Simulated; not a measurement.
NaYO2, ordered on the rocksalt lattice (R-3m) with 4 atoms a cell (r2SCAN geometry), in the program:

```yaml
crystal:
  lattice:
    - [1.70147, 0.98234, 5.49675]
    - [-1.70147, 0.98234, 5.49675]
    - [0.00000, -1.96469, 5.49675]
  atoms:
    - { symbol: Na, position: [0.00000, 0.00000, 0.00000] }
    - { symbol: Y, position: [0.50000, 0.50000, 0.50000] }
    - { symbol: O, position: [0.23761, 0.23761, 0.23761] }
    - { symbol: O, position: [0.76239, 0.76239, 0.76239] }
```

G0W0@PBE with 207 empty bands, a screening cutoff of 140 eV and a 4×4×4 mesh (PAW, contour deformation) gives 6.108 eV over the mesh points, from a PBE gap of 4.452 eV; it sums over 223 bands with 221 plane waves in the screening and a wave cutoff of 420 eV. The G0W0 figures hold for the stated bands, cutoff and mesh and aren't extrapolated. These are computed values for a spin-unpolarised cell that may be hypothetical; none is a measurement.

Question: Estimate the gap with mesh 6×6×6, empty bands 89, screening cutoff 80 eV.

Answer: 5.892 eV (-0.216 eV), from a Kohn-Sham gap of 4.456 eV.

Question: Estimate the gap with empty bands 89, screening cutoff 80 eV.

Answer: 5.896 eV (-0.212 eV), from a Kohn-Sham gap of 4.452 eV.

Timing: 3 timed runs behind this (inputs of 4 atoms) needed 91 s to 9.1 min of wall time each, on 2 threads (processor not recorded). Launch command: `dft run input.yaml --threads 2 --pin off --max-ram 3686MiB --backend cpu --events-out ev --progress --plain --runs-dir out`. The program was a development build.
